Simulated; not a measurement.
Level of theory: DFT PBE, scalar-relativistic, plane waves, PAW. Settings: cutoff 420 eV, Γ-centred meshes spaced at most about 0.3 Å⁻¹, and about 0.25 Å⁻¹ or finer for metals (2π included), Gaussian smearing. No spin polarisation.

These are static total energies at zero pressure.

Two forms of In2GeO3 were relaxed alike.

A.

Space group P-3m1 (No. 164). a = 5.843 Å, b = 5.843 Å, c = 6.358 Å, α = 90.00°, β = 90.00°, γ = 120.00°
```csv
atom,site,symmetry,x,y,z
In,1b,-3m.,0.0000,0.0000,0.5000
In,2d,3m.,0.3333,0.6667,0.6738
In,1a,-3m.,0.0000,0.0000,0.0000
Ge,2d,3m.,0.6667,0.3333,0.8663
O,6i,.m.,0.8402,0.1598,0.7548
```

B.

Space group Cmcm (No. 63). a = 14.398 Å, b = 5.154 Å, c = 5.455 Å, α = 90.00°, β = 90.00°, γ = 90.00°
```json
{"atom": "In", "site": "8g", "symmetry": "..m", "x": "0.1561", "y": "0.6583", "z": "0.2500"}
{"atom": "Ge", "site": "4c", "symmetry": "m2m", "x": "0.0000", "y": "0.1233", "z": "0.2500"}
{"atom": "O", "site": "4c", "symmetry": "m2m", "x": "0.0000", "y": "0.4616", "z": "0.2500"}
{"atom": "O", "site": "8e", "symmetry": "2..", "x": "0.4149", "y": "0.5000", "z": "0.5000"}
```

Question: Which is lower in energy, and by how much?

Answer: B is lower, by 43 meV/atom. A has space group P-3m1 (No. 164), 15.7 Å³/atom and a gap of 0.26 eV on its mesh; B has space group Cmcm (No. 63), 16.9 Å³/atom and no gap. The shortest distance is 1.89 Å (Ge–O) in A and 1.74 Å (Ge–O) in B. In A, In on a site of symmetry -3m is surrounded by 6 O at 2.29 Å; Ge is surrounded by 3 O at 1.89 Å and 1 In at 2.92 Å; O is surrounded by 1 Ge at 1.89 Å, 2 In at 2.25–2.29 Å, 2 O at 2.80 Å, 2 In at 2.97 Å, 2 O at 3.04 Å and 1 In at 3.24 Å; 2 more sites not described. In B, In has 3 O at 2.45–2.47 Å; around Ge lie 1 O at 1.74 Å and 4 O at 1.94 Å; O on a site of symmetry m2m is surrounded by 1 Ge at 1.74 Å and 2 In at 2.47 Å; 1 more site not described. Both come from invented guesses. The lowest form computed isn't among them: it has space group Cmc2_1 (No. 36), 18.4 Å³/atom and lies 58 meV/atom below the best shown.

No dispersion correction is applied, so the spacing and binding between layers, chains or molecules are poorly described (Cmcm), and this can change margins and order among such cells. Kohn–Sham gaps at this level usually fall short of measured ones. Cells relaxed within their symmetry can be saddle points. Some structure types and database cells were kept out of the candidates from the start, so a known form may be missing.
